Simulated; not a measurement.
What does the program print for the nuclei with this input?

The cell is a COD entry whose atoms were relaxed with PBE, the cell held.

```yaml
crystal:
  lattice:
    - [2.789862324, 1.6107277638, 4.62403]
    - [-2.789862324, 1.6107277638, 4.62403]
    - [0.0, -3.2214555275, 4.62403]
  atoms:
    - { symbol: Fe, position: [0.7841341846, 0.7841341846, 0.7841341846], spin: 5.0 }
    - { symbol: Fe, position: [0.2841341846, 0.2841341846, 0.2841341846], spin: 5.0 }
    - { symbol: Bi, position: [0.003584769, 0.003584769, 0.003584769] }
    - { symbol: Bi, position: [0.503584769, 0.503584769, 0.503584769] }
    - { symbol: O, position: [0.05853046, 0.4719389684, 0.6059116179] }
    - { symbol: O, position: [0.4719389684, 0.6059116179, 0.05853046] }
    - { symbol: O, position: [0.6059116179, 0.05853046, 0.4719389684] }
    - { symbol: O, position: [0.1059116179, 0.9719389684, 0.55853046] }
    - { symbol: O, position: [0.55853046, 0.1059116179, 0.9719389684] }
    - { symbol: O, position: [0.9719389684, 0.55853046, 0.1059116179] }
magnetization:
  spin_polarized: true
kpoints:
  mp_grid: { grid: [8, 8, 8] }
scf:
  occupations: { method: fermi_dirac, width: 0.05 }
hamiltonian:
  xc: pbesol
  pseudopotentials: { kind: paw }
output:
  forces: true
  stress: true
  populations: true
  efg:
    quadrupole_moments_barn: { Fe: 0.16, Bi: -0.516, O: -0.02558 }
    contact_densities: true
```

The quadrupole moment typed for Fe is that of the 14.4 keV Mössbauer state of ⁵⁷Fe; the ground state has I = 1/2 and no quadrupole moment.

```sh
dft run input.yaml --threads 4 --pin off --max-ram 8192MiB --backend cpu --events-out ev --progress --plain --runs-dir out
```

Of the output, the block on the nuclei alone is shown; the set-up, the SCF iterations, energies, forces and stress are cut.

```
--- PAW observables at the nuclei: V_zz in 10²¹ V/m², potentials from the cell's mean, atoms counted from 1 ---
  atom   1  Fe V_zz =    -0.206460   η = 0.0000   by run symmetry: allowed   C_q = -0.7987 MHz
            electrostatic potential = -3206.841700 V   contact ρ = 100340.023927 e/Å³   contact ρ_s (e/Å³): all electrons -2.388289, valence +5.842384
  atom   2  Fe V_zz =    -0.206460   η = 0.0000   by run symmetry: allowed   C_q = -0.7987 MHz
            electrostatic potential = -3206.841700 V   contact ρ = 100340.023927 e/Å³   contact ρ_s (e/Å³): all electrons -2.388289, valence +5.842384
  atom   3  Bi V_zz =   -13.718505   η = 0.0000   by run symmetry: allowed   C_q = +171.1634 MHz
            electrostatic potential = -17830.899935 V   contact ρ = 17884349.859663 e/Å³   contact ρ_s (e/Å³): all electrons +6.082549, valence +6.063826
  atom   4  Bi V_zz =   -13.718505   η = 0.0000   by run symmetry: allowed   C_q = +171.1634 MHz
            electrostatic potential = -17830.899935 V   contact ρ = 17884349.859663 e/Å³   contact ρ_s (e/Å³): all electrons +6.082549, valence +6.063826
  atom   5  O  V_zz =    -3.803287   η = 0.9162   by run symmetry: allowed   C_q = +2.3524 MHz
            electrostatic potential = -627.288281 V   contact ρ = 2145.819449 e/Å³   contact ρ_s (e/Å³): all electrons +1.227502, valence +1.421708
  atom   6  O  V_zz =    -3.803287   η = 0.9162   by run symmetry: allowed   C_q = +2.3524 MHz
            electrostatic potential = -627.288281 V   contact ρ = 2145.819449 e/Å³   contact ρ_s (e/Å³): all electrons +1.227502, valence +1.421708
  atom   7  O  V_zz =    -3.803287   η = 0.9162   by run symmetry: allowed   C_q = +2.3524 MHz
            electrostatic potential = -627.288281 V   contact ρ = 2145.819449 e/Å³   contact ρ_s (e/Å³): all electrons +1.227502, valence +1.421708
  atom   8  O  V_zz =    -3.803287   η = 0.9162   by run symmetry: allowed   C_q = +2.3524 MHz
            electrostatic potential = -627.288281 V   contact ρ = 2145.819449 e/Å³   contact ρ_s (e/Å³): all electrons +1.227502, valence +1.421708
  atom   9  O  V_zz =    -3.803287   η = 0.9162   by run symmetry: allowed   C_q = +2.3524 MHz
            electrostatic potential = -627.288281 V   contact ρ = 2145.819449 e/Å³   contact ρ_s (e/Å³): all electrons +1.227502, valence +1.421708
  atom  10  O  V_zz =    -3.803287   η = 0.9162   by run symmetry: allowed   C_q = +2.3524 MHz
            electrostatic potential = -627.288281 V   contact ρ = 2145.819449 e/Å³   contact ρ_s (e/Å³): all electrons +1.227502, valence +1.421708
```

The run took 51 s of wall time (3.1 min of CPU time) and 1.1 GiB at its peak, on 4 threads of Intel Xeon Platinum 8488C (Sapphire Rapids) (x86_64; 16 cores open to the job, memory cap 8.0 GiB, no GPU), a shared host with a load of 0.6 a core.

At this cell the PBEsol pressure is -7 GPa, so with PBEsol the cell would shrink if it were relaxed. Runs of this kind can end above the lowest electronic state. With no gap above 0.1 eV, as in a metal, the gradients can converge slowly in k. Spin–orbit coupling is left out, which by the program's warning shifts gradients at and beside heavy atoms such as Bi by some per cent, and by up to a factor of two. Semilocal functionals can leave a metal where correlation in the d or f shell opens a gap in the real compound, and that would change the values at and beside Fe. Measured BiFeO3 orders antiferromagnetically, but in this run all moments are parallel, as the start or the cell imposes: fields and spin densities carried over to other atoms belong to this order alone, and gaps, moments and gradients can differ too.
